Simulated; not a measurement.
A series in volume ratio on LaPd₃

Results calculated with an electronic-structure code, not measured. Plane-wave density functional theory, PAW datasets, Gaussian smearing 0.05 eV: equation of state, the given zero-pressure cell scaled in volume with shape and atoms relaxed.

The cell before it is scaled or strained (space group Pm-3m, No. 221):
```
CELL_PARAMETERS angstrom
4.26630 0.00000 0.00000
0.00000 4.26630 0.00000
0.00000 0.00000 4.26630
ATOMIC_POSITIONS crystal
La 0.00000 0.00000 0.00000
Pd 0.00000 0.50000 0.50000
Pd 0.50000 0.50000 0.00000
Pd 0.50000 0.00000 0.50000
```

Settings of every row: functional revPBE; exact exchange fraction 0; fraction rule fixed; exchange screening 0 Å⁻¹; dispersion none; spin treatment none; moment partition spheres; spin axis none; wave cutoff 420 eV; k mesh 6x6x6.

Atom hubbard u: 0 on all atoms.

Limits: no spin-orbit coupling, which matters for these elements.

```
row  volume ratio  V (Å³/atom)  energy above given cell (meV per atom)  pressure (GPa)
  1          0.96       18.637                                   10.58             4.5
  2          0.98       19.025                                    2.56            2.12
  3             1       19.413                                       0               0
  4          1.02       19.802                                    2.28           -1.87
  5          1.04        20.19                                       ?               ?
```

Question: what energy above given cell and pressure should row 5 give?

Worked fit of energy above given cell. Take u = (V_r/V)^(2/3) − 1 with V_r = 19.219 Å³ an atom, which is twice the finite (Eulerian) strain; such expansions in the strain, on which the Birch-Murnaghan equation of state is built, carry the rest volume and the bulk modulus. The shown rows have u = 0.02071, 0.00679, -0.00667, -0.01973. Least squares give energy above given cell = 0.637 + 191.28 × u + 13932 × u² meV per atom; a straight line predicts inner rows, each left out in turn, worse (root mean square 3.6 against 0.041 meV per atom). The rows lie off it by 0.01, -0.02, 0.02, -0.01. The withheld row has u = -0.03232, so the fit gives 0.637 + 191.28 × (-0.03232) + 13932 × (-0.03232)² = 9.01 meV per atom.

The calculation gave 8.84 meV per atom. The fit lies 0.17 meV per atom (1.9 % of the value, 1.6 % of the column's range) above it; its largest miss of a shown row is 0.02 meV per atom. This row lies beyond the range of the fit.

Worked fit of pressure. Take u = (V_r/V)^(2/3) − 1 with V_r = 19.219 Å³ an atom, which is twice the finite (Eulerian) strain; such expansions in the strain, on which the Birch-Murnaghan equation of state is built, carry the rest volume and the bulk modulus. The shown rows have u = 0.02071, 0.00679, -0.00667, -0.01973. Least squares give pressure = 1.027 + 157.06 × u + 515.1 × u² GPa; a straight line predicts inner rows, each left out in turn, worse (root mean square 0.13 against 0.0058 GPa). All shown rows lie on it to the printed digit. The pressure vanishes at u = -0.0067, or V = 19.41 Å³ an atom, and there the bulk modulus with shape and atoms relaxed is B = −V dP/dV = (2/3)(1 + u) dP/du = 99.4 GPa. The withheld row has u = -0.03232, so the fit gives 1.027 + 157.06 × (-0.03232) + 515.1 × (-0.03232)² = -3.51 GPa.

The calculation gave -3.54 GPa. The fit lies 0.03 GPa (0.37 % of the column's range) above it; its largest miss of a shown row is 0.00 GPa. This row lies beyond the range of the fit.

Timing: 5 of the runs behind this (revPBE single point; inputs of 4 atoms) took 1.1 s of wall time each, on 4 threads of Arm Neoverse V1. Launch command: `dft run input.yaml --threads 4 --pin off --max-ram 6144MiB --backend cpu --events-out ev --progress --plain --runs-dir out`. The hosts were shared, and the program was a development build.
